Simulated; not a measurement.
## Relaxing copper (simple cubic)

The calculation used DFT, PBEsol, plane waves (420 eV) with PAW, scalar-relativistic. The PAW files were generated under PBE, with cores re-solved for the functional.

k-point mesh 13×13×13, Fermi-Dirac smearing 0.1 eV, no spin polarisation. Cell and atoms relax.

Starting structure:

```
CELL_PARAMETERS angstrom
2.33646 0.00000 0.00000
0.00000 2.33646 0.00000
0.00000 0.00000 2.33646
ATOMIC_POSITIONS crystal
Cu 0.00000 0.00000 0.00000
```

Task: The pressure at the start is 3.9 GPa. By how much does the volume change?

Result: From 12.75 to 13.14 Å³ per atom, 3.0 %. The final cell has a = 2.360 Å.

Task: How much energy does the relaxation gain?

Result: 4.5 meV per atom.

Path of the relaxation (the plane waves are chosen anew near the end, which can shift the energy a little):

```
step  E − E(final) (meV/atom)  V (Å³/atom)  P (GPa)  max force (eV/Å)
   0                     4.53       12.755     3.91             0.000
   1                     1.44       12.926     2.08             0.000
   2                     0.21       13.126     0.11             0.000
   3                     0.21       13.138     0.00             0.000
   4                     0.00       13.138    -0.01             0.000
```

Timing: the PBEsol relaxation behind this took 2.3 s of wall time on 2 threads (processor not recorded). The program was a development build.
